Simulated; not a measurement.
Theory: DFT PBE, scalar-relativistic, plane waves, PAW, and for the lanthanide a 4f-in-core norm-conserving potential. Settings: cutoff 690 eV, Γ-centred meshes spaced at most about 0.3 Å⁻¹ (2π included), Gaussian smearing. No spin polarisation.

All energies are static (0 K, no zero-point motion).

Question: Order these relaxed structures of TmInF4 by energy, lowest first, with the energy over the lowest of them.
1.

```cif
data_structure
_symmetry_space_group_name_H-M 'P4/mmm'
_symmetry_Int_Tables_number 123
_cell_length_a 4.2409
_cell_length_b 4.2409
_cell_length_c 7.0680
_cell_angle_alpha 90.000
_cell_angle_beta 90.000
_cell_angle_gamma 90.000
_cell_volume 127.12
loop_
_atom_site_label
_atom_site_type_symbol
_atom_site_symmetry_multiplicity
_atom_site_Wyckoff_symbol
_atom_site_fract_x
_atom_site_fract_y
_atom_site_fract_z
_atom_site_occupancy
Tm1 Tm 1 a 0.00000 0.00000 0.00000 1
In1 In 1 d 0.50000 0.50000 0.50000 1
F1 F 2 f 0.50000 0.00000 0.00000 1
F2 F 2 g 0.00000 0.00000 0.29966 1
```

2.

```cif
data_structure
_symmetry_space_group_name_H-M 'P4/mmm'
_symmetry_Int_Tables_number 123
_cell_length_a 3.8017
_cell_length_b 3.8017
_cell_length_c 6.6659
_cell_angle_alpha 90.000
_cell_angle_beta 90.000
_cell_angle_gamma 90.000
_cell_volume 96.34
loop_
_atom_site_label
_atom_site_type_symbol
_atom_site_symmetry_multiplicity
_atom_site_Wyckoff_symbol
_atom_site_fract_x
_atom_site_fract_y
_atom_site_fract_z
_atom_site_occupancy
Tm1 Tm 1 c 0.50000 0.50000 0.00000 1
In1 In 1 b 0.00000 0.00000 0.50000 1
F1 F 4 i 0.00000 0.50000 0.18672 1
```

3.

```cif
data_structure
_symmetry_space_group_name_H-M 'P6/mmm'
_symmetry_Int_Tables_number 191
_cell_length_a 4.0015
_cell_length_b 4.0015
_cell_length_c 8.8377
_cell_angle_alpha 90.000
_cell_angle_beta 90.000
_cell_angle_gamma 120.000
_cell_volume 122.55
loop_
_atom_site_label
_atom_site_type_symbol
_atom_site_symmetry_multiplicity
_atom_site_Wyckoff_symbol
_atom_site_fract_x
_atom_site_fract_y
_atom_site_fract_z
_atom_site_occupancy
Tm1 Tm 1 a 0.00000 0.00000 0.00000 1
In1 In 1 b 0.00000 0.00000 0.50000 1
F1 F 2 c 0.33333 0.66667 0.00000 1
F2 F 2 e 0.00000 0.00000 0.24174 1
```

Answer: 2 (0 meV/atom), 1 (40 meV/atom), 3 (100 meV/atom). Forms: cell 2 P4/mmm; cell 1 P4/mmm; cell 3 P6/mmm. Counting F atoms around In and Tm (those within 1.25 times the shortest such distance or 1.15 times the sum of covalent radii, 1.27 where that leaves under three; a plus sign parts nearer from farther groups; the shortest distance is added where it exceeds 1.18 times the sum of covalent radii): cell 2 has Tm 8, In 8 from 2.8 Å; cell 1 has Tm 6, In 8+8 from 3.3 Å; cell 3 has Tm 8, In 2. All come from invented guesses. The lowest form computed isn't among them: it has space group C2 (No. 5), 22.4 Å³/atom and lies 49 meV/atom below the best shown.

No dispersion correction is applied, so the spacing and binding between layers, chains or molecules are poorly described (P4/mmm at 21.2 Å³/atom), and this can change margins and order among such cells. Cells relaxed within their symmetry can be saddle points. Some structure types and database cells were kept out of the candidates from the start, so a known form may be missing.

The lanthanide is trivalent by construction, without f bands, f moments or other valences.
